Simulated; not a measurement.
# TiCo₂: reading a single point

```
Ti Co
1.0
     0.00000    3.37609    3.37609
     3.37609    0.00000    3.37609
     3.37609    3.37609    0.00000
Ti Co
2 4
Cartesian
  0.0000 0.0000 0.0000
  1.6880 1.6880 1.6880
  4.2201 4.2201 4.2201
  4.2201 2.5321 2.5321
  2.5321 2.5321 4.2201
  2.5321 4.2201 2.5321
```

The numbers come from plane-wave PAW DFT: PBE, no spin polarisation, 420 eV, 9×9×9 Γ-centred k points, fermi-dirac occupations (width 0.0315 eV). Nothing was relaxed.

(1) Describe some of the short contacts.

(2) Give the Bader charges.

(3) Is it stable against the elements?

(4) Is the cell too large or too small?

(5) What happens at the Fermi level?

Origin: a known structure type with other elements, at an estimated volume, so it need not be a known compound. Caveats: no spin polarisation, so a magnetic state may lie lower.

Results:

(1) Co–Co at 2.39 Å: least valence density 0.41 e/Å³ and ELF 0.28 there. Ti–Co at 2.80 Å: least valence density 0.23 e/Å³ and ELF 0.25 there. Ti–Ti at 2.92 Å: least valence density 0.15 e/Å³ and ELF 0.15 there. Both are smooth PAW fields, read partly inside the augmentation spheres.

(2) Bader charges in e: Ti +1.28, Co -0.64. In the mean Ti gives up most and Co takes most.

(3) -0.29 eV an atom against the elements' usual phases (free molecules for gases, crystals otherwise, with no correction for O₂ or N₂), so it is bound against them; other compounds may still compete. Relaxing would lower it.

(4) The pressure is -9.5 GPa (compression positive), so with the atoms held at these fractions the cell would first shrink.

(5) It is a metal, with about 8.9 states/eV a cell as the mean within 0.25 eV of the Fermi level, mostly Co d (66 %) and Ti d (25 %).

Timing: the run behind this (6 atoms in its input) took 48 s of wall time on one thread (processor not recorded). The program was a development build.
